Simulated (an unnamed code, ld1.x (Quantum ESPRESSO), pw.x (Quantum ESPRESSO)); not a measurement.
Hf: does the TM potential hold in the solid?

```
Element                 : hafnium
Generator               : ld1.x (Quantum ESPRESSO) 7.5
Type                    : norm-conserving Troullier–Martins (Kleinman–Bylander form)
Functional              : LDA (PW92)
Relativity              : scalar-relativistic
Frozen core             : [Xe] 4f14
Valence charge          : 4
Reference configuration : 5d2 6s0.5 6p0 (charge +1.5)
Partial waves           : 6p (bound, empty): rc 2.80 bohr; 5d (bound): rc 2.64 bohr; 6s (bound): rc 2.70 bohr
Local potential         : the s channel
Core correction         : none
```

Atomic tests: cutoffs needed: 21 Ry and 25 Ry (the cutoffs (Ry, on a coarse ladder) from which the occupation-weighted sum of valence levels, in a spherical-Bessel basis at the reference potential, stays within 10 and 1 mRy of its value at 400 Ry); ghost test: no extra level below or beside the all-electron valence levels (p, d, s, f tested) (spherical-Bessel basis up to 400 Ry, 20 bohr box); largest excitation error: +195 meV (all-electron minus pseudo) for 5d1 6s0 6p0, out of 7 test configurations.

Crystal test: fcc Hf in pw.x 7.5, no spin, 13³ k-points, Fermi–Dirac smearing 0.01 Ry, cutoffs 35/140 Ry. The reference is all-electron LAPW (unnamed code) with the same functional, mesh and smearing; V0 and B0 come from Birch–Murnaghan fits to the pressures at five volumes. Errors are pseudo minus all-electron; Δ is the rms difference of the E(V) curves that follow from these fits, minima aligned, over ±6 % about the mean V0. Mesh and smearing are coarse, so the numbers serve the comparison and aren't converged zero-temperature values; the lattice is a test structure that the element need not adopt.

All-electron: a0 = 4.367 Å (V0 = 20.82 Å³/atom), B0 = 114.6 GPa.

Problem. How far does the potential miss the all-electron equation of state?

Solution. mean pressure error (GPa): -6.34. The pressure does not cross zero within the volumes sampled, so no fit is given. This is a poor potential for the solid.

| V (Å³/atom) | P all-electron (GPa) | P pseudo (GPa) |
| --- | --- | --- |
| 19.718 | 6.82 | -0.38 |
| 20.237 | 3.42 | -3.32 |
| 20.756 | 0.36 | -5.95 |
| 21.275 | -2.39 | -8.30 |
| 21.794 | -4.85 | -10.40 |

Problem. At the middle volume, how do free energy and pressure move when the wave cutoff is lowered (ecutrho kept at four times it)?

Solution.

| cutoff (Ry) | shift of F (meV/atom) | shift of P (GPa) |
| --- | --- | --- |
| 16 | +658.7 | -16.88 |
| 21 | +93.3 | -3.93 |
| 28 | +1.8 | +0.01 |

The run at the middle volume (84 k-points, 8 iterations) took about 7.6 s on one core of a shared host (Intel(R) Xeon(R) Platinum 8375C CPU @ 2.90GHz, 128 threads, 992 GiB, load 86).
